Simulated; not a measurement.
## Transmission past a defect: Ta wire along [110], 4 atoms a period, Co and Co in place of neighbours Ta and Ta

What does the defect do to the conductance?

Program: an electronic-structure code. Level of theory: DFT PBE, plane waves, PAW; relaxation of a wire's period, in the first sound run; inputs show where later runs differ. Results are calculated unless marked as measured.

### Step 1. Set-up

The cell holds 4 atoms: 4 Ta. Cell: a = 8.460 Å, b = 9.148 Å, c = 4.695 Å, α = 90.0°, β = 90.0°, γ = 90.0°. Vacuum lies along a and b. The structure's axis is c.

### Step 2. Relaxing the period

Band widths follow the bond lengths, so the wire is relaxed first. The atoms and the third cell vector are free; the box across stays fixed as vacuum. A Fermi-Dirac smearing is set since the result may be a metal. The pressure printed is a third of the stress's trace over the whole box, vacuum included; only the stress along the axis is relaxed.

Input file input.yaml:

```yaml
crystal:
  lattice:
    - [8.46, 0.0, 0.0]
    - [0.0, 9.148, 0.0]
    - [0.0, 0.0, 4.6951890271]
  atoms:
    - { symbol: Ta, position: [0.401891253, 0.371665938, 0.0] }
    - { symbol: Ta, position: [0.401891253, 0.628289737, 0.5] }
    - { symbol: Ta, position: [0.598108747, 0.371665938, 0.5] }
    - { symbol: Ta, position: [0.598108747, 0.628289737, 0.0] }
kpoints:
  mp_grid: { grid: [1, 1, 18] }
scf:
  occupations: { method: fermi_dirac, width: 0.05 }
hamiltonian:
  xc: pbe
relax:
  cell: { fix: [a, b, alpha, beta, gamma] }
  max_steps: 60
```

The run is started by

```bash
$ dft run input.yaml --threads 8 --pin off --max-ram 16384MiB --backend cpu --events-out ev --progress --plain --runs-dir out
```

Numbers of over 12 decimals in the logs are rounded to 6 here.

The program printed:

```text
Engine: dft, aarch64-unknown-linux-gnu
Pseudopotentials: kind: paw
Pseudopotential: Ta, paw, valence charge 13, recommended cutoff 420 eV (normal), Ta.paw
Functional definition: PBE
  parameter kappa = 0.804
  parameter beta = 0.066725
  exchange = pbe_x(kappa = kappa, mu = beta*pi^2/3)
  correlation = pbe_c(beta = beta)
Crystal: 4 atoms, lattice volume = 363.370 Å³
Basis set: ecut = 420 eV, 7085 PW (Γ), exchange–correlation on 120×128×64 points (8 copies of the dense FFT grid, shifted against one another)
Bands: 32, of which v1, the nominal top of the filled ones, is band 26 counted from 1 (25 counted from 0)
Symmetry: 8 space group operations
Space group: Pccm (ITA 49), of the structure as read, at distance tolerance 7.1e-5 Å
k-points: 10 of 18
Non-local potential: Ta, projectors of the file, l = 0: 3, l = 1: 2, l = 2: 2, l = 3: 1
PAW form: soft (Blöchl's): semilocal exchange-correlation on the pseudo side does not see the compensation charge
PAW one-centre angular grid: Ta, 590 points (default); XC on 64 Gauss nodes
Initial density: superposition of atomic densities (neutral atoms: chi_scale 0, normalization atom), corrected by the library's trained network
Initial wavefunctions: pseudopotential atomic-orbital guess
Functional: x = pbe(κ = 0.804, μ = 0.219515), c = pbe(β = 0.066725)
SCF iter   1: F=—  HF=-39715.228304 eV  |F-HF|=—  |Δ(HF+E_count)|=         —  Δρ=5.86e-3  dr2=1.96e-1  ethr=1.77e-3  ⟨swp⟩=7.4  Hψ=1383  notcnv=0
preconditioner: auto → LDOS  [metal: Δε(μ)=0.110 eV  Ē_g=2.235 eV  σ=0.050 eV  W_gap=0.50  n_scr=42 (ndim 8)  ℏωp=8.7 eV  f_vac=0.492  D(μ)=4.70/eV (n_scr^D=18)  β→1.0]
SCF iter   2: F=—  HF=-39715.208051 eV  |F-HF|=—  |Δ(HF+E_count)|=   2.03e-2  Δρ=1.84e-3  dr2=1.32e-2  ethr=3.76e-4  ⟨swp⟩=3.9  Hψ=596  notcnv=0
SCF iter   3: F=—  HF=-39715.210360 eV  |F-HF|=—  |Δ(HF+E_count)|=   2.31e-3  Δρ=8.27e-4  dr2=8.91e-3  ethr=2.53e-5  ⟨swp⟩=2.3  Hψ=595  notcnv=0
SCF iter   4: F=—  HF=-39715.209191 eV  |F-HF|=—  |Δ(HF+E_count)|=   1.17e-3  Δρ=2.12e-4  dr2=3.97e-4  ethr=1.71e-5  ⟨swp⟩=2.1  Hψ=457  notcnv=0
SCF iter   5: F=—  HF=-39715.209230 eV  |F-HF|=—  |Δ(HF+E_count)|=   3.84e-5  Δρ=5.56e-5  dr2=1.81e-5  ethr=7.63e-7  ⟨swp⟩=2.5  Hψ=580  notcnv=0
SCF iter   6: F=—  HF=-39715.209403 eV  |F-HF|=—  |Δ(HF+E_count)|=   1.73e-4  Δρ=1.33e-5  dr2=8.51e-7  ethr=3.49e-8  ⟨swp⟩=2.6  Hψ=515  notcnv=0
SCF iter   7: F=—  HF=-39715.209404 eV  |F-HF|=—  |Δ(HF+E_count)|=   1.24e-6  Δρ=4.26e-6  dr2=1.38e-7  ethr=1.92e-10  ⟨swp⟩=6.6  Hψ=1366  notcnv=0
SCF iter   8: F=-39715.209404 eV  HF=-39715.209404 eV  |F-HF|=9.62e-9  |Δ(HF+E_count)|=   2.98e-8  Δρ=1.59e-6  dr2=2.25e-8  ethr=1.92e-10  ⟨swp⟩=5.5  Hψ=1231  notcnv=0
SCF 1 converged in 8 iterations: F = -39715.209404 eV  dr2 = 2.25e-8
  greatest PAW one-centre occupation: 0.999 electrons in one spin orbital (limit 2), on the Ta atom at site 3 (counted from 0), in its partial waves of l = 0
relax step   1: F+E_penalty+E_count = -39715.20940403 eV  Δ(F+E_penalty+E_count) = +0.000e0 eV  max|allowed force component| = 3.138e0 eV/Å  Δτ_max = 0.0000 Å  P = -5.946 GPa  Ω = 363.370 Å³  fix = [a, b, alpha, beta, gamma]  reactions: a -2.484, b -6.219 GPa  (8 SCF iters, dr2 threshold 1.00e-7 eV, accepted)
Crystal: 4 atoms, lattice volume = 354.037 Å³
Basis set: ecut = 420 eV, 6925 PW (Γ), exchange–correlation on 120×128×64 points (8 copies of the dense FFT grid, shifted against one another)
Initial density: handed on by an earlier stage of this run
Initial wavefunctions: those handed on with the density
SCF iter   1: F=—  HF=-39717.934569 eV  |F-HF|=—  |Δ(HF+E_count)|=         —  Δρ=1.69e-2  dr2=2.37e0  ethr=3.10e-3  ⟨swp⟩=10.1  Hψ=1692  notcnv=0
preconditioner: auto → LDOS  [metal: Δε(μ)=0.077 eV  Ē_g=2.864 eV  σ=0.050 eV  W_gap=0.34  n_scr=42 (ndim 8)  ℏωp=8.8 eV  f_vac=0.552  D(μ)=4.74/eV (n_scr^D=18)  β→1.0]
SCF iter   2: F=—  HF=-39717.618913 eV  |F-HF|=—  |Δ(HF+E_count)|=   3.16e-1  Δρ=1.21e-2  dr2=1.36e0  ethr=3.10e-3  ⟨swp⟩=4.9  Hψ=896  notcnv=0
SCF iter   3: F=—  HF=-39717.443567 eV  |F-HF|=—  |Δ(HF+E_count)|=   1.75e-1  Δρ=2.39e-3  dr2=4.96e-2  ethr=2.61e-3  ⟨swp⟩=3.0  Hψ=559  notcnv=0
SCF iter   4: F=—  HF=-39717.440749 eV  |F-HF|=—  |Δ(HF+E_count)|=   2.82e-3  Δρ=7.83e-4  dr2=4.54e-3  ethr=9.54e-5  ⟨swp⟩=2.1  Hψ=569  notcnv=0
SCF iter   5: F=—  HF=-39717.441523 eV  |F-HF|=—  |Δ(HF+E_count)|=   7.74e-4  Δρ=2.80e-4  dr2=5.98e-4  ethr=8.73e-6  ⟨swp⟩=2.0  Hψ=464  notcnv=0
SCF iter   6: F=—  HF=-39717.441627 eV  |F-HF|=—  |Δ(HF+E_count)|=   1.04e-4  Δρ=8.26e-5  dr2=2.50e-5  ethr=1.15e-6  ⟨swp⟩=2.0  Hψ=431  notcnv=0
SCF iter   7: F=—  HF=-39717.441816 eV  |F-HF|=—  |Δ(HF+E_count)|=   1.89e-4  Δρ=2.13e-5  dr2=2.36e-6  ethr=4.80e-8  ⟨swp⟩=2.1  Hψ=427  notcnv=0
SCF iter   8: F=-39717.441818 eV  HF=-39717.441818 eV  |F-HF|=1.28e-7  |Δ(HF+E_count)|=   1.71e-6  Δρ=5.61e-6  dr2=1.20e-7  ethr=7.69e-10  ⟨swp⟩=6.3  Hψ=1276  notcnv=0
SCF 2 converged in 8 iterations: F = -39717.441818 eV  dr2 = 1.20e-7
  greatest PAW one-centre occupation: 1.000 electrons in one spin orbital (limit 2), on the Ta atom at site 3 (counted from 0), in its partial waves of l = 0
relax step   2: F+E_penalty+E_count = -39717.44181814 eV  Δ(F+E_penalty+E_count) = -2.232e0 eV  max|allowed force component| = 1.410e0 eV/Å  Δτ_max = 0.1950 Å  P = -1.239 GPa  Ω = 354.037 Å³  energy of the carried Pulay correction = +5.215e-4 eV  fix = [a, b, alpha, beta, gamma]  reactions: a +2.047, b -1.775 GPa  (8 SCF iters, dr2 threshold 4.00e-7 eV, accepted)
Crystal: 4 atoms, lattice volume = 343.350 Å³
Basis set: ecut = 420 eV, 6689 PW (Γ), exchange–correlation on 120×128×64 points (8 copies of the dense FFT grid, shifted against one another)
iter 1 solved again at ethr=2.46e-3 eV; its pass at ethr=3.10e-3 eV (dr2=1.28e0 eV) is discarded
SCF iter   1: F=—  HF=-39718.493558 eV  |F-HF|=—  |Δ(HF+E_count)|=         —  Δρ=1.51e-2  dr2=1.30e0  ethr=2.46e-3  ⟨swp⟩=1.0  Hψ=2204  notcnv=0
preconditioner: auto → LDOS  [metal: Δε(μ)=0.056 eV  Ē_g=2.943 eV  σ=0.050 eV  W_gap=0.27  n_scr=42 (ndim 8)  ℏωp=9.0 eV  f_vac=0.550  D(μ)=3.67/eV (n_scr^D=10)  β→1.0]
SCF iter   2: F=—  HF=-39718.504947 eV  |F-HF|=—  |Δ(HF+E_count)|=   1.14e-2  Δρ=1.00e-2  dr2=1.31e0  ethr=2.46e-3  ⟨swp⟩=3.8  Hψ=616  notcnv=0
SCF iter   3: F=—  HF=-39718.298193 eV  |F-HF|=—  |Δ(HF+E_count)|=   2.07e-1  Δρ=2.09e-3  dr2=1.88e-2  ethr=2.46e-3  ⟨swp⟩=2.9  Hψ=526  notcnv=0
SCF iter   4: F=—  HF=-39718.299822 eV  |F-HF|=—  |Δ(HF+E_count)|=   1.63e-3  Δρ=3.90e-4  dr2=1.03e-3  ethr=3.61e-5  ⟨swp⟩=2.0  Hψ=611  notcnv=0
[...]
relax step   8: F+E_penalty+E_count = -39720.95144945 eV  Δ(F+E_penalty+E_count) = -5.339e-1 eV  max|allowed force component| = 3.948e-1 eV/Å  Δτ_max = 0.0516 Å  P = -0.129 GPa  Ω = 253.896 Å³  energy of the carried Pulay correction = +7.114e-3 eV  fix = [a, b, alpha, beta, gamma]  reactions: a +0.653, b +1.276 GPa  (7 SCF iters, dr2 threshold 4.00e-7 eV, accepted)
relax step   9: F+E_penalty+E_count = -39721.00758568 eV  Δ(F+E_penalty+E_count) = -5.614e-2 eV  max|allowed force component| = 2.887e-1 eV/Å  Δτ_max = 0.0642 Å  P = +1.277 GPa  Ω = 236.180 Å³  energy of the carried Pulay correction = +8.509e-3 eV  fix = [a, b, alpha, beta, gamma]  reactions: a +1.320, b +0.600 GPa  (8 SCF iters, dr2 threshold 4.00e-7 eV, accepted)
relax step  10: F+E_penalty+E_count = -39720.99928868 eV  Δ(F+E_penalty+E_count) = +8.297e-3 eV  max|allowed force component| = 4.328e-1 eV/Å  Δτ_max = 0.0294 Å  P = -0.718 GPa  Ω = 238.103 Å³  energy of the carried Pulay correction = +8.354e-3 eV  fix = [a, b, alpha, beta, gamma]  (8 SCF iters, dr2 threshold 4.00e-7 eV, rejected (line search))
relax step  11: F+E_penalty+E_count = -39721.02431127 eV  Δ(F+E_penalty+E_count) = -1.673e-2 eV  max|allowed force component| = 7.900e-2 eV/Å  Δτ_max = 0.0064 Å  P = +0.652 GPa  Ω = 237.482 Å³  energy of the carried Pulay correction = +8.404e-3 eV  fix = [a, b, alpha, beta, gamma]  reactions: a +0.712, b +0.174 GPa  (10 SCF iters, accepted)
relax step  12: F+E_penalty+E_count = -39721.04570972 eV  Δ(F+E_penalty+E_count) = -2.140e-2 eV  max|allowed force component| = 1.435e-1 eV/Å  Δτ_max = 0.0114 Å  P = +0.171 GPa  Ω = 240.959 Å³  energy of the carried Pulay correction = +8.125e-3 eV  fix = [a, b, alpha, beta, gamma]  reactions: a +0.130, b -0.114 GPa  (7 SCF iters, dr2 threshold 4.00e-7 eV, accepted)
relax step  13: F+E_penalty+E_count = -39720.93853995 eV  Δ(F+E_penalty+E_count) = +1.072e-1 eV  max|allowed force component| = 4.818e-1 eV/Å  Δτ_max = 0.0598 Å  P = +0.049 GPa  Ω = 254.257 Å³  energy of the carried Pulay correction = +7.086e-3 eV  fix = [a, b, alpha, beta, gamma]  (8 SCF iters, dr2 threshold 4.00e-7 eV, rejected (line search))
relax step  14: F+E_penalty+E_count = -39721.05689854 eV  Δ(F+E_penalty+E_count) = -1.119e-2 eV  max|allowed force component| = 7.669e-2 eV/Å  Δτ_max = 0.0242 Å  P = +0.250 GPa  Ω = 245.613 Å³  energy of the carried Pulay correction = +7.756e-3 eV  fix = [a, b, alpha, beta, gamma]  reactions: a +0.602, b +0.479 GPa  (11 SCF iters, accepted)
relax step  15: F+E_penalty+E_count = -39721.05958250 eV  Δ(F+E_penalty+E_count) = -2.684e-3 eV  max|allowed force component| = 3.119e-2 eV/Å  Δτ_max = 0.0092 Å  P = +0.208 GPa  Ω = 243.822 Å³  energy of the carried Pulay correction = +7.897e-3 eV  fix = [a, b, alpha, beta, gamma]  reactions: a +0.345, b +0.192 GPa  (7 SCF iters, dr2 threshold 3.68e-7 eV, accepted)
relax step  16: F+E_penalty+E_count = -39721.05986361 eV  Δ(F+E_penalty+E_count) = -2.811e-4 eV  max|allowed force component| = 2.936e-3 eV/Å  Δτ_max = 0.0023 Å  P = +0.224 GPa  Ω = 244.249 Å³  energy of the carried Pulay correction = +7.864e-3 eV  fix = [a, b, alpha, beta, gamma]  reactions: a +0.412, b +0.268 GPa  (6 SCF iters, dr2 threshold 6.08e-8 eV, accepted)
Basis set: ecut = 420 eV, 4789 PW (Γ), exchange–correlation on 120×128×48 points (8 copies of the dense FFT grid, shifted against one another)
Initial wavefunctions: pseudopotential atomic-orbital guess (no wavefunctions were taken with the density)
iter 1 solved again at ethr=1.12e-7 eV; its pass at ethr=3.10e-3 eV (dr2=5.82e-5 eV) is discarded
SCF iter   1: F=—  HF=-39721.057800 eV  |F-HF|=—  |Δ(HF+E_count)|=         —  Δρ=6.82e-5  dr2=1.18e-6  ethr=1.12e-7  ⟨swp⟩=4.8  Hψ=2428  notcnv=0
preconditioner: auto → LDOS  [metal: Δε(μ)=0.086 eV  Ē_g=3.200 eV  σ=0.050 eV  W_gap=0.41  n_scr=32 (ndim 8)  ℏωp=10.6 eV  f_vac=0.488  D(μ)=4.41/eV (n_scr^D=20)  β→1.0]
SCF iter   2: F=—  HF=-39721.057845 eV  |F-HF|=—  |Δ(HF+E_count)|=   4.48e-5  Δρ=4.83e-6  dr2=7.70e-8  ethr=2.27e-9  ⟨swp⟩=2.4  Hψ=588  notcnv=0
SCF iter   3: F=—  HF=-39721.057845 eV  |F-HF|=—  |Δ(HF+E_count)|=   5.15e-9  Δρ=2.38e-6  dr2=5.72e-8  ethr=1.48e-10  ⟨swp⟩=2.9  Hψ=667  notcnv=0
SCF iter   4: F=—  HF=-39721.057845 eV  |F-HF|=—  |Δ(HF+E_count)|=   9.92e-9  Δρ=7.82e-7  dr2=4.34e-9  ethr=1.10e-10  ⟨swp⟩=2.0  Hψ=418  notcnv=0
SCF iter   5: F=—  HF=-39721.057845 eV  |F-HF|=—  |Δ(HF+E_count)|=  6.04e-10  Δρ=2.41e-7  dr2=5.88e-10  ethr=8.35e-12  ⟨swp⟩=2.8  Hψ=555  notcnv=0
SCF iter   6: F=-39721.057845 eV  HF=-39721.057845 eV  |F-HF|=0.00e0  |Δ(HF+E_count)|=  4.37e-11  Δρ=6.82e-8  dr2=2.27e-11  ethr=1.00e-12  ⟨swp⟩=4.1  Hψ=1410  notcnv=0
SCF 17 converged in 6 iterations: F = -39721.057845 eV  dr2 = 2.27e-11
relax step  17: F+E_penalty+E_count = -39721.05784455 eV  Δ(F+E_penalty+E_count) = +2.019e-3 eV  max|allowed force component| = 2.498e-3 eV/Å  Δτ_max = 0.0000 Å  P = +0.218 GPa  Ω = 244.249 Å³  fix = [a, b, alpha, beta, gamma]  reactions: a +0.409, b +0.264 GPa  stress off target by 1.94e-2 GPa on what of the cell is left free  SCF on the basis re-selected at this cell (its energy is not comparable with the rows above)  (6 SCF iters)
basis re-selected at this cell: Δ(F+E_penalty+E_count) = +2.019e-3 eV, ΔP = -0.006 GPa vs the last step (what re-selecting the basis moved, of the pressure what is left beyond the Pulay correction that the steps carried, after the strain that the cell walked since its last selection, with what the two solves' SCF thresholds leave and, on support functions, any second-order correction that the steps lacked; it is no measure of the basis error at this ecutwfc). The dense FFT grid was sized anew with the basis: this SCF ran on 60×64×24 points, the steps before it on 60×64×32, so part of this shift can come from that change (see relax.cell in the input reference). [rest of the remark cut]
SCF converged after 6 iterations
Free energy (F): -39721.057845 eV
Harris-Foulkes:  -39721.057845 eV  (|F-HF|=0.00e0)
Internal energy: -39721.021176 eV  (E = F + TS)
E sigma→0 (E₀):  -39721.039510 eV
Entropy (-TS):   -0.036668 eV (-9.167 meV/atom)
Fermi energy:    3.617967 eV
--- Per-component energies (eV) ---
  E_band       = -1217.305493
  E_kinetic    = 1458.424028
  E_local      = -11657.141778  (includes V_loc(G=0)·N_el)
  E_nonlocal   = 66.816543
  E_hartree    = 5086.425688
  E_xc         = -866.671195
  E_vxc        = -806.518038  (∫ρ·V_xc dr)
  E_paw        = -33587.222153  (= ΣΔE_a)
  E_vpaw       = -451.738393  (= ΣTr[D̂ρ^β])
  E_aug_tail   = 0.000593  (compensation charges beyond the density's cutoff)
  E_ewald      = -221.652903
  E_smearing   = -0.036668  (= −TS)
  E_closure    = -0.000000  (closes the sum)
  Σ components = -39721.057845   (vs F -39721.057845, Δ=0.00e0)
--- Forces (eV/Å), atoms counted from 1 ---
  atom   1  Ta     0.00159932     0.00249839    -0.00000000
  atom   2  Ta     0.00159932    -0.00249839    -0.00000000
  atom   3  Ta    -0.00159932     0.00249839     0.00000000
  atom   4  Ta    -0.00159932    -0.00249839     0.00000000
  max |Σ_I F_I| component: 0.00e0 eV/Å
--- Stress (GPa, compression-positive) ---
        0.408770      -0.000000      -0.000000
       -0.000000       0.264222       0.000000
       -0.000000       0.000000      -0.019436
  P = ⅓ Tr σ = 0.2179 GPa (2.179 kbar)
--- Relaxed structure (16 steps of the walk, 14 accepted, 1 SCFs on fresh bases) ---
  F+E_penalty+E_count = -39721.05784455 eV   max|allowed force component| = 2.498e-3 eV/Å   (the final SCF, on the basis selected at the relaxed cell)
  cell:  # Å, volume = 244.2490 Å³
    - [8.46, 0, 0]
    - [0, 9.148, 0]
    - [0, 0, 3.155995]
  atoms:
    - { symbol: Ta, position: [0.374745, 0.384383, 0] }
    - { symbol: Ta, position: [0.374745, 0.615573, 0.5] }
    - { symbol: Ta, position: [0.625255, 0.384383, 0.5] }
    - { symbol: Ta, position: [0.625255, 0.615573, 0.0] }
```

Elapsed: 14 s, on 8 threads of Arm Neoverse V2, shared host; peak memory 0.89 GiB; 98 s of CPU time.

Relaxation path:

```
step  energy less that of the first step (eV)  largest force component (eV/Å)  pressure (GPa)  volume (Å³)
   1                                   0.0000                          3.1380           -5.95       363.37
   2                                  -2.2324                          1.4103           -1.24       354.04
   3                                  -3.0907                          0.6302           -0.50       343.35
   4                                  -3.4864                          0.3980           -1.34       325.68
   5                                  -3.8419                          0.3758           -0.26       307.51
   6                                  -4.4412                          0.9974            0.05       289.34
   7                                  -5.2082                          0.4615           -0.65       271.61
   8                                  -5.7420                          0.3948           -0.13       253.90
   9                                  -5.7982                          0.2887            1.28       236.18
  10                                  -5.7899                          0.4328           -0.72       238.10
  11                                  -5.8149                          0.0790            0.65       237.48
  12                                  -5.8363                          0.1435            0.17       240.96
  13                                  -5.7291                          0.4818            0.05       254.26
  14                                  -5.8475                          0.0767            0.25       245.61
  15                                  -5.8502                          0.0312            0.21       243.82
  16                                  -5.8505                          0.0029            0.22       244.25
 17*                                  -5.8484                          0.0025            0.22       244.25
```

Relaxation steps marked * repeat the geometry before them on a plane-wave basis chosen anew for their cell, so energy and pressure can jump there. Relaxation steps 10, 13 were tried and not accepted.

The run keeps the 8 symmetry operations that it works with, so distortions that break them were not tested.

```
cell as run  before  after   change
      c (Å)   4.695  3.156  -32.8 %
```

The atoms that moved most (Å, along periodic axes as changes of fractional coordinates times the final cell, across vacuum about the mean position):

```
atom      dx      dy     dz  length
 Ta1  -0.230   0.116  0.000   0.257
 Ta2  -0.230  -0.116  0.000   0.257
 Ta3   0.230   0.116  0.000   0.257
 Ta4   0.230  -0.116  0.000   0.257
```

Final coordinates:

```cif
data_structure
_symmetry_space_group_name_H-M 'P 1'
_symmetry_Int_Tables_number 1
_cell_length_a 8.4600
_cell_length_b 9.1480
_cell_length_c 3.1560
_cell_angle_alpha 90.000
_cell_angle_beta 90.000
_cell_angle_gamma 90.000
_cell_volume 244.25
loop_
_atom_site_label
_atom_site_type_symbol
_atom_site_fract_x
_atom_site_fract_y
_atom_site_fract_z
_atom_site_occupancy
Ta1 Ta 0.37475 0.38438 0.00000 1
Ta2 Ta 0.37475 0.61557 0.50000 1
Ta3 Ta 0.62525 0.38438 0.50000 1
Ta4 Ta 0.62525 0.61557 0.00000 1
```

Numbers from this step:

| Property | Result |
| --- | --- |
| energy at zero smearing | -39721.0395 eV |
| cell length along the wire | 3.156 Å |

The cell's length comes to 3.156 Å with spin left out. That is -33 % against the start, more than a small adjustment. 4 contacts a cell pass between under 1.1 and over 1.27 times the sum of covalent radii, so the wire has rearranged from the shape that names it.

[end of part 1 of 3]

[Logs are printed without paths, hosts, clocks, repeated set-up lines and the standing remarks that a program may print on its own settings, such as how far it seeks lower states.]

[Hosts, paths, dates, database ids (printed as entryN), source tags and the programs' standing remarks are cut or masked in the printed files.]
